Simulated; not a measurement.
**Relaxing TiS₃**

Computed with DFT PBE, scalar-relativistic, plane waves, PAW. Cutoff 420 eV, Γ-centred k mesh, Gaussian smearing, collinear spin, first started from parallel moments.

TiS₃ was placed on the Cu3Au (L1_2) structure type (Pm-3m, No. 221), with Ti in place of Au, S in place of Cu, at a guessed volume.

```
Ti S
1.0
     4.23403    0.00000    0.00000
     0.00000    4.23403    0.00000
     0.00000    0.00000    4.23403
Ti S
1 3
Cartesian
  0.0000 0.0000 0.0000
  0.0000 2.1170 2.1170
  2.1170 0.0000 2.1170
  2.1170 2.1170 0.0000
```

Cell and atoms relax at zero pressure; the relaxation can't lower the symmetry of the start. After a coarse first stage the cell is made exact in the group found at 0.06 Å.

The zero of energy is the elements' standard structures at the same level; no fitted shifts are applied.

Problem. Describe the relaxed structure.

Solution. It keeps Pm-3m (No. 221). The result has the Cu3Au (L1_2) structure. Conventional cell: a = 4.007 Å. Ti has 12 S at 2.83 Å; S has 4 Ti at 2.83 Å and 8 S at 2.83 Å.

```cif
data_structure
_symmetry_space_group_name_H-M 'Pm-3m'
_symmetry_Int_Tables_number 221
_cell_length_a 4.0073
_cell_length_b 4.0073
_cell_length_c 4.0073
_cell_angle_alpha 90.000
_cell_angle_beta 90.000
_cell_angle_gamma 90.000
_cell_volume 64.35
loop_
_atom_site_label
_atom_site_type_symbol
_atom_site_symmetry_multiplicity
_atom_site_Wyckoff_symbol
_atom_site_fract_x
_atom_site_fract_y
_atom_site_fract_z
_atom_site_occupancy
Ti1 Ti 1 a 0.00000 0.00000 0.00000 1
S1 S 3 c 0.00000 0.50000 0.50000 1
```

Problem. What are its volume, energy, gap and moment?

Solution. The volume per atom is 16.09 Å³ and the density is 3.72 g/cm³. The energy over the elements is 0.24 eV/atom, the gap on the 12×12×12 mesh is 0 eV (a metal) and the net moment per atom is 0.19 μB. The largest site moment is 0.76 μB.

The final run used a 12×12×12 mesh on its 4-atom cell and 0.10 eV smearing. The k mesh leaves about 4 meV/atom of noise in metals. A structure relaxed within its symmetry needn't be a true minimum.

Cost: 3 runs of about 0.7 core-minutes in all, on Intel Xeon 6975P-C (Granite Rapids) (shared hosts).